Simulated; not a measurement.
Crystal: PtRh.

```xyz
2
Lattice="0.0000 2.4349 2.4349 2.4349 0.0000 2.4349 2.4349 2.4349 0.0000" Properties=species:S:1:pos:R:3 pbc="T T T"
Rh    2.4349    2.4349    2.4349
Pt    0.0000    0.0000    0.0000
```

The cell was built by a generator and needn't be a form met in nature.

```yaml
Program: an electronic-structure code
Task: relaxation of cell and atoms
Functional: B3LYP
Potentials_or_basis: built-in PAW
Cutoff: "420 eV (not typed: the program's choice for these potentials)"
k_mesh: 5 × 5 × 5
Occupations: fermi-dirac, width 0.05 eV
Spin: no spin polarisation
```

At the start: volume 14.44 Å³/atom.

Problem. Where does the relaxation end?

Solution. It ends after 8 steps and the volume is 17.58 Å³/atom (+21.8 %); space group Fm-3m (No. 225, to 0.05 Å).

The path:
| step | energy change (eV) | largest force (eV/Å) | volume (Å³) |
| --- | --- | --- | --- |
| 1 | 0.0000 | 0.0000 | 28.87 |
| 2 | -0.8467 | 0.0000 | 33.30 |
| 3 | -0.8985 | 0.0000 | 34.54 |
| 4 | -0.9035 | 0.0000 | 35.06 |
| 5 | -0.9035 | 0.0000 | 35.11 |
| 6 | -0.9087 | 0.0000 | 35.11 |
| 7 | -0.9087 | 0.0000 | 35.17 |
| 8 | -0.9087 | 0.0000 | 35.17 |

Final structure:
```cif
data_structure
_symmetry_space_group_name_H-M 'P 1'
_symmetry_Int_Tables_number 1
_cell_length_a 3.6774
_cell_length_b 3.6774
_cell_length_c 3.6774
_cell_angle_alpha 60.000
_cell_angle_beta 60.000
_cell_angle_gamma 60.000
_cell_volume 35.17
loop_
_atom_site_label
_atom_site_type_symbol
_atom_site_fract_x
_atom_site_fract_y
_atom_site_fract_z
_atom_site_occupancy
Rh1 Rh 0.50000 0.50000 0.50000 1
Pt1 Pt 0.00000 0.00000 0.00000 1
```

Caveat: the k mesh is coarse (spacing up to 0.45 Å⁻¹), so the values aren't converged, least of all with exact exchange; the volume moved by over 15 %; the plane-wave basis is chosen anew once the cell has moved, so the energies of steps on either side of that aren't comparable; the PAW data sets come from PBE, with cores solved anew for the run's functional, which leaves a small shift of forces and pressure.

The B3LYP cell relaxation behind this (2 atoms in its input) took 70 s of wall time on one NVIDIA H100 GPU, with 2 threads of AMD EPYC 7R13 (Zen 3). The host was shared, so the time is rough. The program was a development build.
